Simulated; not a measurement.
**Harmonic thermodynamics of CdO**

Computed with DFT PBE, scalar-relativistic, plane waves, PAW. Settings: 420 eV plane-wave cutoff, Γ-centred 12×12×4 mesh, Fermi-Dirac smearing of 0.15 eV. No spin polarisation. Phonons by linear response, acoustic sum rule imposed.

The cell, relaxed at this level:
```cif
data_structure
_symmetry_space_group_name_H-M 'P6_3mc'
_symmetry_Int_Tables_number 186
_cell_length_a 3.6464
_cell_length_b 3.6464
_cell_length_c 11.7557
_cell_angle_alpha 90.000
_cell_angle_beta 90.000
_cell_angle_gamma 120.000
_cell_volume 135.36
loop_
_atom_site_label
_atom_site_type_symbol
_atom_site_symmetry_multiplicity
_atom_site_Wyckoff_symbol
_atom_site_fract_x
_atom_site_fract_y
_atom_site_fract_z
_atom_site_occupancy
Cd1 Cd 2 b 0.66667 0.33333 0.84467 1
Cd2 Cd 2 a 0.00000 0.00000 0.59495 1
O1 O 2 b 0.66667 0.33333 0.65542 1
O2 O 2 a 0.00000 0.00000 0.40496 1
```

The structure comes from a generated guess, relaxed at this level; another structure or a mixture of phases may lie lower. In a metal, frequencies and elastic constants depend on the k mesh and the smearing, soft modes and shear constants most. The q mesh is coarse, so values between its points are rough. A semilocal functional can close a gap that the real compound has.

Force constants from linear response on a 2×2×1 q mesh, interpolated to a fine mesh.

Phonon density of states, in bins of 10 cm⁻¹:
```csv
bin centre (cm⁻¹),share of modes (%)
5,0.1
15,0.3
25,0.8
35,1.7
45,4.3
55,5.7
65,5.4
75,5.0
85,4.0
95,3.5
105,3.2
115,1.2
125,0.8
135,1.3
145,2.6
155,7.1
165,3.1
175,0.0
185,0.0
195,0.0
205,0.0
215,0.0
225,0.0
235,0.0
245,0.0
255,0.0
265,0.0
275,0.0
285,0.0
295,0.0
305,0.1
315,0.5
325,1.7
335,3.1
345,7.0
355,5.0
365,5.9
375,5.1
385,3.9
395,3.0
405,1.6
415,4.3
425,6.7
435,2.0
```

(1) Give the zero-point energy per atom.

(2) How large are the vibrational entropy and heat capacity at 300 K?

(3) Tabulate them against temperature.

Answers

(1) 44.0 meV.

(2) S = 3.67 k_B and C_V = 2.62 k_B per atom, 87 % of the Dulong–Petit value.

(3)
```tsv
T (K)	F_vib (meV/atom)	S (k_B/atom)	C_V (k_B/atom)
100	38.8	1.38	1.47
200	21.1	2.68	2.27
300	-6.4	3.67	2.62
400	-41.6	4.45	2.77
500	-82.7	5.08	2.85
600	-128.8	5.60	2.89
700	-179.0	6.05	2.92
800	-232.8	6.44	2.94
900	-289.9	6.79	2.95
1000	-349.7	7.10	2.96
```

Timing: the PBE phonon run behind this took 14 min of wall time on 4 threads of Arm Neoverse V2, with a peak memory of 3.2 GiB. The command was `dft run input.yaml --threads 4 --pin off --max-ram 8192MiB --backend cpu --events-out ev --progress --plain --runs-dir out`. The host was shared, so the time is rough. The program was a development build.
